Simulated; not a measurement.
# WS2 sheet: levels of theory, part 2 of 2

Aim: for WS2 sheet, compare levels of theory; the runs are relaxing the atoms and single point.

unnamed code; DFT PBEsol, scalar-relativistic, plane waves, PAW, and further levels as typed in the inputs. Earlier steps stand in the parts before.

## (5) Single point: HSE06 with spin-orbit coupling, mesh 6×6×1

It takes the final geometry of step 2.

input.yaml reads:

```yaml
crystal:
  lattice:
    - [3.153, 0.0, 0.0]
    - [-1.5765, 2.7305780981, 0.0]
    - [0.0, 0.0, 30.0839999998]
  atoms:
    - { symbol: S, position: [0.6666666667, 0.3333333333, 0.2993897617] }
    - { symbol: W, position: [0.3333333333, 0.6666666667, 0.3513827948] }
    - { symbol: S, position: [0.6666666667, 0.3333333333, 0.403375828] }
  periodic: [true, true, false]
scf:
  occupations: { method: gaussian, width: 0.01 }
  n_extra_bands: 8
output:
  eigenvalues: true
  eigenstates:
    kpoints:
      - [0.0, 0.0, 0.0]
      - [0.016667, 0.016667, 0.0]
      - [0.033333, 0.033333, 0.0]
      - [0.05, 0.05, 0.0]
      - [0.066667, 0.066667, 0.0]
      - [0.1, 0.1, 0.0]
      - [0.133333, 0.133333, 0.0]
      - [0.166667, 0.166667, 0.0]
      - [0.2, 0.2, 0.0]
      - [0.233333, 0.233333, 0.0]
      - [0.25, 0.25, 0.0]
      - [0.266667, 0.266667, 0.0]
      - [0.283333, 0.283333, 0.0]
      - [0.3, 0.3, 0.0]
      - [0.316667, 0.316667, 0.0]
      - [0.333333, 0.333333, 0.0]
      - [0.35, 0.35, 0.0]
      - [0.366667, 0.366667, 0.0]
      - [0.383333, 0.383333, 0.0]
      - [0.4, 0.4, 0.0]
      - [0.025, 0.0, 0.0]
      - [0.05, 0.0, 0.0]
      - [0.075, 0.0, 0.0]
      - [0.1, 0.0, 0.0]
      - [0.5, 0.0, 0.0]
    top_band: c8
    e_range: [-2.5, 3]
  write_density: true
  write_potential: true
  elf: true
  volumetric_format: npy
kpoints:
  mp_grid: { grid: [6, 6, 1] }
hamiltonian:
  xc: hse06
  pseudopotentials: { kind: paw_fr }
magnetization:
  noncollinear: true
  spin_orbit: true
```

Run with:

```bash
> dft run input.yaml --threads 8 --pin off --max-ram 24576MiB --backend cpu --events-out ev --progress --plain --runs-dir out
```

Standard output:

```text
Warning: RAYON_NUM_THREADS=8 ignored (pool sized by the plan → 8); use --threads N
scf.n_extra_bands = 8 over 26 filled bands (N_el = 26.0): the run solves 34 bands
Engine: dft, aarch64-unknown-linux-gnu
Pseudopotentials: kind: paw_fr
Pseudopotential: S, paw_fr, valence charge 6, recommended cutoff 420 eV (normal), S.paw#standard-fr
Pseudopotential: W, paw_fr, valence charge 14, recommended cutoff 420 eV (normal), W.paw#standard-fr
Functional definition: HSE06
  parameter a = 0.25
  parameter omega = 0.11/bohr
  exchange = pbe_x - a*pbe_x_sr(omega) + a*exact_x_sr(omega)
  correlation = pbe_c
non-collinear run that drives no moment, with spin-orbit: no starting moment large enough to seed its density (crystal.atoms[].spin), no starting occupations that ask for one, no magnetisation constraint and no magnetic field, so the semilocal B_xc is pinned to zero
Crystal: 3 atoms, lattice volume = 259.009 Å³
Basis set: ecut = 420 eV, 4985 PW (Γ)
Bands: 34, of which v1, the nominal top of the filled ones, is band 26 counted from 1 (25 counted from 0)
Symmetry: 12 space group operations + 12 with time reversal
Magnetic group: BNS 187.210 (UNI 1440), of the structure as read, at distance tolerance 6.4e-5 Å
k-points: 7 of 36 (time reversal used)
Projection manifold: j_resolved (fully-relativistic pseudo-atomic orbitals)
Non-local potential: S, projectors of the file, l = 0: 2, l = 1: 4, l = 2: 4
Non-local potential: W, projectors of the file, l = 0: 3, l = 1: 4, l = 2: 4, l = 3: 2
PAW form: soft (Blöchl's): semilocal exchange-correlation on the pseudo side does not see the compensation charge
PAW frozen core: S, regenerated for the run's functional, and the local potential with it (the file was generated under x = pbe(κ = 0.804, μ = 0.2195149727645171), c = pbe(β = 0.06672455060314922))
PAW frozen core: W, regenerated for the run's functional, and the local potential with it (the file was generated under x = pbe(κ = 0.804, μ = 0.2195149727645171), c = pbe(β = 0.06672455060314922))
PAW one-centre angular grid: S, 110 points (default); XC on 64 Gauss nodes
PAW one-centre angular grid: W, 590 points (default); XC on 96 Gauss nodes
Initial density: superposition of atomic densities (neutral atoms: chi_scale 0, normalization atom)
Initial wavefunctions: pseudopotential atomic-orbital guess
Functional: x = pbe(κ = 0.804, μ = 0.2195149727645171), c = pbe(β = 0.06672455060314922), warm-up for x = pbe(κ = 0.804, μ = 0.2195149727645171) + 0.25 (exact − pbe) at short range (hse, ω = 0.20786987370883472 Å⁻¹), c = pbe(β = 0.06672455060314922); HSE06 as pw.x's `hse` composes it (authors' and Libxc's form: `xc: wpbeh`)
iter 1 solved again at ethr=5.07e-3 eV; its pass at ethr=1.00e-1 eV (dr2=1.32e0 eV) is discarded
SCF iter   1: F=—  HF=-12216.442945 eV  |F-HF|=—  |Δ(HF+E_count)|=         —  Δρ=2.17e-2  dr2=1.35e0  dr2_m=0.00e0 (ungated)  ethr=5.07e-3  |M|=0.00e0 ∫|m|=0.00e0 μB  |m|>n=0.0e0 m-floor=0.0e0 τ_xc=0.0e0  β_m=0.30  ⟨swp⟩=3.9  Hψ=1451  notcnv=0
preconditioner: auto → none  [insulator: Δε(μ)=1.697 eV  Ē_g=9.227 eV  σ=0.010 eV  W_gap=1.00  n_scr=16 (ndim 8)  ℏωp=9.8 eV  f_vac=0.760  D(μ)=0.00/eV (n_scr^D=0)]
SCF iter   2: F=—  HF=-12216.070515 eV  |F-HF|=—  |Δ(HF+E_count)|=   3.72e-1  Δρ=1.19e-2  dr2=3.62e-1  dr2_m=0.00e0 (ungated)  ethr=5.07e-3  |M|=0.00e0 ∫|m|=0.00e0 μB  |m|>n=0.0e0 m-floor=0.0e0 τ_xc=0.0e0  β_m=0.41  ⟨swp⟩=2.6  Hψ=490  notcnv=0
SCF iter   3: F=—  HF=-12216.075060 eV  |F-HF|=—  |Δ(HF+E_count)|=   4.55e-3  Δρ=7.05e-3  dr2=3.79e-1  dr2_m=0.00e0 (ungated)  ethr=1.39e-3  |M|=0.00e0 ∫|m|=0.00e0 μB  |m|>n=0.0e0 m-floor=0.0e0 τ_xc=0.0e0  β_m=0.33  ⟨swp⟩=4.7  Hψ=706  notcnv=0
iter 4 solved again at ethr=1.12e-4 eV; its pass at ethr=1.39e-3 eV (dr2=2.92e-2 eV) is discarded
SCF iter   4: F=—  HF=-12216.019291 eV  |F-HF|=—  |Δ(HF+E_count)|=   5.58e-2  Δρ=4.25e-3  dr2=2.96e-2  dr2_m=0.00e0 (ungated)  ethr=1.12e-4  |M|=0.00e0 ∫|m|=0.00e0 μB  |m|>n=0.0e0 m-floor=0.0e0 τ_xc=0.0e0  β_m=0.62  ⟨swp⟩=3.6  Hψ=1108  notcnv=0
SCF iter   5: F=—  HF=-12216.025201 eV  |F-HF|=—  |Δ(HF+E_count)|=   5.91e-3  Δρ=2.65e-3  dr2=2.82e-2  dr2_m=0.00e0 (ungated)  ethr=1.12e-4  |M|=0.00e0 ∫|m|=0.00e0 μB  |m|>n=0.0e0 m-floor=0.0e0 τ_xc=0.0e0  β_m=0.51  ⟨swp⟩=4.1  Hψ=679  notcnv=0
SCF iter   6: F=—  HF=-12216.016731 eV  |F-HF|=—  |Δ(HF+E_count)|=   8.47e-3  Δρ=1.35e-3  dr2=6.88e-3  dr2_m=0.00e0 (ungated)  ethr=1.09e-4  |M|=0.00e0 ∫|m|=0.00e0 μB  |m|>n=0.0e0 m-floor=0.0e0 τ_xc=0.0e0  β_m=0.76  ⟨swp⟩=3.0  Hψ=501  notcnv=0
SCF iter   7: F=-12216.015029 eV  HF=-12216.015101 eV  |F-HF|=7.20e-5  |Δ(HF+E_count)|=   1.63e-3  Δρ=1.55e-4  dr2=9.24e-5  dr2_m=0.00e0 (ungated)  ethr=2.65e-5  |M|=0.00e0 ∫|m|=0.00e0 μB  |m|>n=0.0e0 m-floor=0.0e0 τ_xc=0.0e0  ⟨swp⟩=4.0  Hψ=736  notcnv=0
SCF 1 stopped early in 7 iterations: F = -12216.015029 eV  dr2 = 9.24e-5
Projection manifold: j_resolved (fully-relativistic pseudo-atomic orbitals)
Initial density: handed on by an earlier stage of this run
Initial wavefunctions: those handed on with the density
Functional: x = pbe(κ = 0.804, μ = 0.2195149727645171) + 0.25 (exact − pbe) at short range (hse, ω = 0.20786987370883472 Å⁻¹), c = pbe(β = 0.06672455060314922); HSE06 as pw.x's `hse` composes it (authors' and Libxc's form: `xc: wpbeh`)
Exchange kernel: α = 0.2500, screened, ω = 0.2079 Å⁻¹, Wigner–Seitz truncation, v(0) = 1044.2530 eV·Å³, q-mesh 6×6×1, nearest image of the exchange supercell L = 18.92 Å, pair-density grid 20×20×216, without the augmentation charges, whose exchange is taken in its separable form by FFT convolution over the k-point mesh (the finest that the files' search goes to), smooth part of the exact exchange by density-matrix convolution
Frozen-core exchange: fock
SCF iter   1: F=—  HF=-12199.455295 eV  |F-HF|=—  |Δ(HF+E_count)|=         —  Δρ=3.29e-3  dr2=5.04e-2  dr2_m=0.00e0 (ungated)  ethr=3.55e-6  |M|=0.00e0 ∫|m|=0.00e0 μB  |m|>n=0.0e0 m-floor=0.0e0 τ_xc=0.0e0  β_m=0.30  ⟨swp⟩=8.3  Hψ=1187  notcnv=0
preconditioner: auto → none  [insulator: Δε(μ)=2.165 eV  Ē_g=10.381 eV  σ=0.010 eV  W_gap=1.00  n_scr=16 (ndim 8)  ℏωp=9.8 eV  f_vac=0.766  D(μ)=0.00/eV (n_scr^D=0)]
SCF iter   2: F=—  HF=-12199.443280 eV  |F-HF|=—  |Δ(HF+E_count)|=   1.20e-2  Δρ=1.08e-3  dr2=3.94e-3  dr2_m=0.00e0 (ungated)  ethr=3.55e-6  |M|=0.00e0 ∫|m|=0.00e0 μB  |m|>n=0.0e0 m-floor=0.0e0 τ_xc=0.0e0  β_m=0.47  ⟨swp⟩=5.1  Hψ=889  notcnv=0
SCF iter   3: F=—  HF=-12199.447719 eV  |F-HF|=—  |Δ(HF+E_count)|=   4.44e-3  Δρ=4.71e-4  dr2=6.87e-4  dr2_m=0.00e0 (ungated)  ethr=3.55e-6  |M|=0.00e0 ∫|m|=0.00e0 μB  |m|>n=0.0e0 m-floor=0.0e0 τ_xc=0.0e0  β_m=0.47  ⟨swp⟩=4.4  Hψ=773  notcnv=0
SCF iter   4: F=—  HF=-12199.447468 eV  |F-HF|=—  |Δ(HF+E_count)|=   2.51e-4  Δρ=1.06e-4  dr2=7.19e-5  dr2_m=0.00e0 (ungated)  ethr=2.47e-6  |M|=0.00e0 ∫|m|=0.00e0 μB  |m|>n=0.0e0 m-floor=0.0e0 τ_xc=0.0e0  β_m=0.66  ⟨swp⟩=3.0  Hψ=567  notcnv=0
SCF iter   5: F=—  HF=-12199.447653 eV  |F-HF|=—  |Δ(HF+E_count)|=   1.86e-4  Δρ=6.98e-5  dr2=1.06e-5  dr2_m=0.00e0 (ungated)  ethr=1.92e-7  |M|=0.00e0 ∫|m|=0.00e0 μB  |m|>n=0.0e0 m-floor=0.0e0 τ_xc=0.0e0  β_m=0.66  ⟨swp⟩=3.7  Hψ=612  notcnv=0
SCF iter   6: F=-12199.447646 eV  HF=-12199.447651 eV  |F-HF|=4.52e-6  |Δ(HF+E_count)|=   2.45e-6  Δρ=2.13e-5  dr2=5.93e-6  dr2_m=0.00e0 (ungated)  ethr=3.68e-8  |M|=0.00e0 ∫|m|=0.00e0 μB  |m|>n=0.0e0 m-floor=0.0e0 τ_xc=0.0e0  ⟨swp⟩=3.3  Hψ=537  notcnv=0
SCF 2 stopped early in 6 iterations: F = -12199.447646 eV  dr2 = 5.93e-6
hybrid outer 1: dexx = +6.706e-3 eV, tail = 1.88e-5 eV
Projection manifold: j_resolved (fully-relativistic pseudo-atomic orbitals)
Exchange kernel: α = 0.2500, screened, ω = 0.2079 Å⁻¹, Wigner–Seitz truncation, v(0) = 1044.2530 eV·Å³, q-mesh 6×6×1, nearest image of the exchange supercell L = 18.92 Å, pair-density grid 20×20×216, without the augmentation charges, whose exchange is taken in its separable form by FFT convolution over the k-point mesh (the finest that the files' search goes to), smooth part of the exact exchange by density-matrix convolution
Frozen-core exchange: fock
SCF iter   1: F=—  HF=-12199.447628 eV  |F-HF|=—  |Δ(HF+E_count)|=         —  Δρ=2.45e-5  dr2=3.03e-6  dr2_m=0.00e0 (ungated)  ethr=3.62e-7  |M|=0.00e0 ∫|m|=0.00e0 μB  |m|>n=0.0e0 m-floor=0.0e0 τ_xc=0.0e0  β_m=0.30  ⟨swp⟩=4.4  Hψ=556  notcnv=0
preconditioner: auto → none  [insulator: Δε(μ)=2.132 eV  Ē_g=10.329 eV  σ=0.010 eV  W_gap=1.00  n_scr=16 (ndim 8)  ℏωp=9.8 eV  f_vac=0.767  D(μ)=0.00/eV (n_scr^D=0)]
iter 2 solved again at ethr=7.40e-10 eV; its pass at ethr=1.06e-8 eV (dr2=1.92e-7 eV) is discarded
SCF iter   2: F=—  HF=-12199.447628 eV  |F-HF|=—  |Δ(HF+E_count)|=   4.58e-7  Δρ=1.22e-5  dr2=2.62e-7  dr2_m=0.00e0 (ungated)  ethr=7.40e-10  |M|=0.00e0 ∫|m|=0.00e0 μB  |m|>n=0.0e0 m-floor=0.0e0 τ_xc=0.0e0  β_m=0.65  ⟨swp⟩=3.0  Hψ=950  notcnv=0
SCF iter   3: F=—  HF=-12199.447628 eV  |F-HF|=—  |Δ(HF+E_count)|=   3.60e-7  Δρ=7.94e-6  dr2=6.51e-7  dr2_m=0.00e0 (ungated)  ethr=7.40e-10  |M|=0.00e0 ∫|m|=0.00e0 μB  |m|>n=0.0e0 m-floor=0.0e0 τ_xc=0.0e0  β_m=0.65  ⟨swp⟩=3.9  Hψ=548  notcnv=0
SCF iter   4: F=-12199.447628 eV  HF=-12199.447628 eV  |F-HF|=5.21e-9  |Δ(HF+E_count)|=   1.47e-7  Δρ=1.03e-6  dr2=7.58e-9  dr2_m=0.00e0 (ungated)  ethr=7.40e-10  |M|=0.00e0 ∫|m|=0.00e0 μB  |m|>n=0.0e0 m-floor=0.0e0 τ_xc=0.0e0  ⟨swp⟩=3.0  Hψ=514  notcnv=0
SCF 3 converged in 4 iterations: F = -12199.447628 eV  dr2 = 7.58e-9
hybrid outer 2: dexx = +4.058e-7 eV, tail = 1.90e-8 eV, Δε = 5.24e-3 eV (about 2.02e-4 eV left of the loop's levels)
NSCF: frozen V_eff on 25 k-points
WARN: The output density's exchange-correlation potential varies sharply where the density is thin. Do not read a vacuum level from v_tot or v_xc, or from such a field of the output density. On a cell that repeats whose density bears no net charge and no dipole along the vacuum's axis use v_es (v_loc + v_h of the components); under efield.dipole_correction with no amplitude use v_es + v_field, which holds any external_charges[].barrier, or the levels of the report's work_function block, which leave it out; under a non-zero efield.amplitude the vacuum is tilted and has no level; on a cell that repeats and bears such a dipole with no correction it is tilted too, and efield.dipole_correction with no amplitude gives each side of its ramp a level where efield: is served; in a cell that repeats whose density bears a net charge (total_charge, or a fill off its count) it is curved and has none; of a slab under crystal.periodic whose density bears no net charge use v_es, which has a level on each side, short of where the two are joined; of another it falls or rises all the way out and has none; of a slab beside external_charges read slab_vacuum_level instead, which it has where they leave it neutral. The grid or the basis barely resolves most such structure, and the values can differ between equally converged runs; as a rule a tighter scf.convergence.dr2_threshold does not remove it. Where the density itself ripples (under the LDA too) a higher basis.ecutwfc lessens it. The files hold the spikes' plane waves up to the density's cutoff. Files: v_tot_of_output_density and the like, and their columns of v_z.tsv (output.write_potential); v_xc_of_output_density and the like, and their columns of v_comp_z.tsv (output.write_potential_components). Measured: with its Gaussian average of σ = 0.25 Å subtracted twice, the exchange-correlation potential is over 0.1 eV at 1029 of the grid points where the equally averaged density (valence and model cores) is under 1e-3 e/Å³, and 0.625 eV at the most among them, at an averaged density of 1.8e-4 e/Å³. The input density's (outcome.potential() and, of a run that writes arrays, v_tot and v_xc) is over 0.1 eV, so measured, at 1029 points of its own thin density, 0.625 eV at the most. See output.write_potential in the manual, Limitations
hybrid SCF converged: 2 outer / 10 inner (+7 warm-up), last move |dexx| = 4.06e-7 eV, tail = 1.90e-8 eV
Magnetization: |M| = 0.0000 μB,  M = (+0.0000, +0.0000, +0.0000) μB
Absolute magnetization: 0.0000 μB (∫|m|)
  site 0: m = (+0.0000, +0.0000, +0.0000) μB, |m| = 0.0000 μB  (R = 0.99 Å)
  site 1: m = (+0.0000, +0.0000, +0.0000) μB, |m| = 0.0000 μB  (R = 0.99 Å)
  site 2: m = (+0.0000, +0.0000, +0.0000) μB, |m| = 0.0000 μB  (R = 0.99 Å)
Free energy (F): -12199.447628 eV
Frozen-core exchange: fock
Harris-Foulkes:  -12199.447628 eV  (|F-HF|=5.21e-9)
Internal energy: -12199.447628 eV  (E = F + TS)
E sigma→0 (E₀):  -12199.447628 eV
Fermi energy:    -4.778861 eV
--- Per-component energies (eV) ---
  E_band       = -671.277358
  E_kinetic    = 665.030211
  E_local      = -44840.031696  (includes V_loc(G=0)·N_el)
  E_nonlocal   = 53.045432
  E_hartree    = 22020.710055
  E_xc         = -368.928539
  E_vxc        = -331.100888  (∫ρ·V_xc dr)
  E_exx        = -63.382428  (= α·E_x^exact, valence–valence)
  E_paw        = -9795.758473  (= ΣΔE_a)
  E_vpaw       = -132.866998  (= ΣTr[D̂ρ^β])
  E_aug_tail   = -0.000063  (compensation charges beyond the density's cutoff)
  E_ewald      = 20132.968283
  E_core_change = -3.100411  (= ΣΔE_core)
  E_smearing   = -0.000000  (= −TS)
  E_closure    = -0.000000  (closes the sum)
  Σ components = -12199.447628   (vs F -12199.447628, Δ=3.64e-12)
--- Band table (eV; the first three rows and the last of 7) ---
  k-point 0: bands = ["-83.7282", "-83.7282", "-53.8423", "-53.8423", "-43.9431", "-43.9431", "-43.7303", "-43.7303", "-22.6706", "-22.6706", "-20.8177", "-20.8177", "-13.4002", "-13.4002", "-9.5729", "-9.5729", "-9.2756", "-9.2756", "-8.6578", "-8.6578", "-8.0657", "-8.0657", "-7.8090", "-7.8090", "-6.1913", "-6.1913", "-2.4919", "-2.4919", "-2.4731", "-2.4731", "-2.1600", "-2.1600", "-2.1278", "-2.1278"]
  k-point 1: bands = ["-83.7219", "-83.7219", "-53.8660", "-53.8660", "-43.9624", "-43.9624", "-43.8141", "-43.8141", "-22.1665", "-22.1665", "-20.6370", "-20.6370", "-12.8204", "-12.8204", "-10.5418", "-10.5418", "-9.7787", "-9.7787", "-8.9405", "-8.9405", "-8.6169", "-8.6169", "-7.8203", "-7.8203", "-6.5668", "-6.5668", "-3.1257", "-3.1257", "-2.6107", "-2.6107", "-2.4256", "-2.4256", "-1.5426", "-1.5426"]
  k-point 2: bands = ["-83.7093", "-83.7093", "-53.9137", "-53.9137", "-44.0855", "-44.0855", "-43.8887", "-43.8887", "-20.9857", "-20.9857", "-20.2231", "-20.2231", "-12.7330", "-12.7330", "-11.3784", "-11.3784", "-11.2089", "-11.2089", "-9.6380", "-9.6380", "-8.4614", "-8.4614", "-8.0078", "-8.0078", "-7.4819", "-7.4819", "-2.9829", "-2.9829", "-2.6423", "-2.6423", "-1.5366", "-1.5366", "-0.5533", "-0.5533"]
  k-point 6: bands = ["-83.6998", "-83.6998", "-53.9496", "-53.9478", "-44.1561", "-44.1102", "-43.9970", "-43.9810", "-19.9862", "-19.8029", "-19.7852", "-19.7420", "-12.7477", "-12.6985", "-12.2885", "-12.2426", "-11.4847", "-11.1105", "-10.7024", "-10.5777", "-9.8974", "-9.8299", "-8.9975", "-8.9194", "-6.3433", "-5.8449", "-3.7128", "-3.7074", "-1.9792", "-1.9509", "-1.2897", "-0.8323", "0.5481", "0.8399"]
  the weakly bound empty levels are not read free of the cell's end (exact_exchange)
```

Run time: 8.3 min. Hardware: 8 threads of Arm Neoverse V2, shared host; peak memory 8.2 GiB.

Density in a lattice plane of the grid's cell (edges 3.15 and 30.08 Å, at 0.333 of the third edge), which holds S.

Values in e/Å³, 12 rows by 6 columns:
```
0.00 0.00 0.00 0.00 0.00 0.00
0.00 0.00 0.00 0.00 0.00 0.00
0.00 0.00 0.00 0.00 0.00 0.00
0.00 0.00 0.00 0.00 0.00 0.00
0.00 0.00 0.00 0.00 0.00 0.00
0.00 0.00 0.00 0.00 0.00 0.00
0.31 0.11 0.32 1.04 1.08 1.02
0.42 0.49 0.44 0.51 0.57 0.50
0.02 0.01 0.02 0.06 0.09 0.06
0.00 0.00 0.00 0.00 0.00 0.00
0.00 0.00 0.00 0.00 0.00 0.00
0.00 0.00 0.00 0.00 0.00 0.00
```
Columns run along the first of these edges and rows up along the second, over one cell in 6 and 12 even steps from the bottom left corner. Atoms in the plane (fractional): S at (0.67, 0.30), S at (0.67, 0.40).

ELF in the same plane.

Ten even steps from '0' (0.00) to '9' (0.89):
```
000000
000000
000000
000000
000000
000000
000000
000000
000000
000000
203999
827707
242222
827707
202898
000000
000000
000000
000000
000000
```
Columns run along the first of these edges and rows up along the second, over one cell in 6 and 20 even steps from the bottom left corner. Atoms in the plane (fractional): S at (0.67, 0.30), S at (0.67, 0.40).

Both are smooth fields of the valence electrons: close to the nuclei they are not physical.

The highest ELF values outside the cores: 0.96 beside S, off the lines to its neighbours, 0.8 Å from S; 0.87 on the S–W line, 0.8 Å from S; 0.57 between the atoms, 1.8 Å from W.

## (6) Summary of results

What follows sums up all 2 parts.

| step | level | k mesh | energy (eV) | gap on the mesh (eV) | time |
| --- | --- | --- | --- | --- | --- |
| 2 | PBEsol | 12×12×1 | -12029.054 | 1.90 | 4.8 s |
| 3 | LDA with spin-orbit coupling | 12×12×1 | -11895.201 | 1.63 | 20 s |
| 4 | PBEsol with spin-orbit coupling | 12×12×1 | -12053.172 | 1.65 | 20 s |
| 5 | HSE06 with spin-orbit coupling | 6×6×1 | -12199.448 | 2.13 | 8.3 min |

Totals of different systems or levels have different zeros; only balanced differences at one level mean anything.

The rows set the runs side by side; convergence of the settings was not tested in this session.
